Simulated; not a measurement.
## Structure search for Al5InN6

Theory: DFT PBE, scalar-relativistic, plane waves, PAW. All cells share a 420 eV cutoff and Γ-centred k meshes spaced at most about 0.3 Å⁻¹ (2π included). No spin polarisation.

Energies over the elements count from the elements' standard structures at the same level (N₂ as a molecule), with no fitted energy shifts.

All energies are static (0 K, no zero-point motion). The comparison covers the computed candidates alone. Kohn–Sham gaps at this level usually fall short of measured ones.

Invented guesses were relaxed alike, and ends that match in structure were merged. ΔE counts from the first row. Coordination counts N atoms around Al and In (those within 1.25 times the shortest such distance or 1.15 times the sum of covalent radii; a plus sign parts nearer from farther groups; a slash parts the counts of unlike sites). The ends were matched against large subsets of the Crystallography Open Database and the Materials Project, so a missing match doesn't prove that a structure is unreported.

```
#                            reached from  type and space group  atoms  Å³/atom      coordination  ΔE (meV/atom)  gap on mesh (eV)  in databases
1  Al and In ordered on zinc blende sites       P-4m2 (No. 115)     12     11.4        Al 4, In 4              0              2.18      no match
2    Al and In ordered on rock salt sites       P-3m1 (No. 164)     12      9.2        Al 6, In 6            214              2.82      no match
3    Al and In ordered on rock salt sites      P4/mmm (No. 123)     12      9.4  Al 5+1/6, In 4+2            260              2.15      no match
```

The lowest: Space group P-4m2 (No. 115), tetragonal, a = 3.185 Å, c = 13.546 Å. Al on a site of symmetry 2mm is surrounded by 4 N at 1.92 Å; Al on a site of symmetry -4m2 has 4 N at 1.92 Å; Al on a second site of symmetry 2mm has 4 N at 1.91–1.92 Å; around In lie 4 N at 2.14 Å; N on its first site has 4 Al at 1.92 Å; 2 more sites not described. Its energy over the elements is −1.064 eV/atom. A negative formation energy is needed for stability but isn't enough: competing phases decide. An observed structure of this formula, if there is one, may be missing.

```
Al In N
1.0
     3.18478    0.00000    0.00000
     0.00000    3.18478    0.00000
     0.00000    0.00000   13.54596
Al In N
5 1 6
Direct
  0.00000 0.00000 0.84165
  0.50000 0.50000 0.00000
  0.00000 0.00000 0.15835
  0.50000 0.50000 0.31691
  0.50000 0.50000 0.68309
  0.00000 0.00000 0.50000
  0.50000 0.00000 0.07917
  0.00000 0.50000 0.23755
  0.50000 0.00000 0.39420
  0.00000 0.50000 0.60580
  0.50000 0.00000 0.76245
  0.00000 0.50000 0.92083
```

The second: Space group P-3m1 (No. 164), trigonal, a = 2.952 Å, c = 14.599 Å. Al on a site of symmetry -3m is surrounded by 6 N at 2.07 Å; Al on a site of symmetry 3m is surrounded by 6 N at 2.07 Å; In is surrounded by 6 N at 2.27 Å; N on its first site is surrounded by 6 Al at 2.07 Å; 3 more sites not described. Counting N atoms around Al and In, the first has Al 4, In 4 and the second has Al 6, In 6. Cells relaxed within their symmetry can be saddle points. Some candidate types were left out of the draw beforehand, so a known form may be missing.
